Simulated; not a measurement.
Theory: DFT PBE, scalar-relativistic, plane waves, PAW. Settings: cutoff 420 eV, Γ-centred meshes spaced at most about 0.3 Å⁻¹, and about 0.25 Å⁻¹ or finer for metals (2π included), Gaussian smearing. No spin polarisation.

These are static total energies at zero pressure.

Question: Order these relaxed structures of Hf₂Si₃N by energy, lowest first, with the energy over the lowest of them.
A.

```
CELL_PARAMETERS angstrom
-2.30085 2.30085 4.72407
2.30085 -2.30085 4.72407
2.30085 2.30085 -4.72407
ATOMIC_POSITIONS crystal
Hf 0.77729 0.77729 0.00000
Hf 0.22271 0.22271 0.00000
Si 0.50000 0.00000 0.50000
Si 0.00000 0.50000 0.50000
Si 0.50000 0.50000 0.00000
N 0.00000 0.00000 0.00000
```

B.

```
CELL_PARAMETERS angstrom
2.63683 -6.38670 0.00000
2.63683 6.38670 0.00000
0.00000 0.00000 2.83307
ATOMIC_POSITIONS crystal
Hf 0.68768 0.31232 0.50000
Hf 0.31232 0.68768 0.50000
Si 0.10418 0.89582 0.50000
Si 0.89582 0.10418 0.50000
Si 0.50000 0.50000 0.00000
N 0.00000 0.00000 0.00000
```

C.

```
CELL_PARAMETERS angstrom
2.64387 1.52644 3.69272
-2.64387 1.52644 3.69272
0.00000 -3.05288 3.69272
ATOMIC_POSITIONS crystal
Hf 0.63041 0.63041 0.63041
Hf 0.36959 0.36959 0.36959
Si 0.00000 0.50000 0.00000
Si 0.50000 0.00000 0.00000
Si 0.00000 0.00000 0.50000
N 0.00000 0.00000 0.00000
```

Answer: B (0 meV/atom), A (117 meV/atom), C (201 meV/atom). Forms: B Cmmm; A I4/mmm; C R-3m. A holds Si–Si nets (shortest 2.30 Å) (bonds between like non-metal atoms; other contacts aren't counted). All come from invented guesses. The lowest form computed isn't among them: it has space group P-3m1 (No. 164), 14.6 Å³/atom and lies 100 meV/atom below the best shown. Even the lowest of the cells shown lies +0.09 eV/atom against the elements.

These runs have no spin–orbit coupling, which can matter for Hf. A magnetic state wasn't ruled out in cells without spin, among them Cmmm, I4/mmm, R-3m. Cells relaxed within their symmetry can be saddle points. Some types were kept out of the candidates beforehand, so the set may lack a known form.
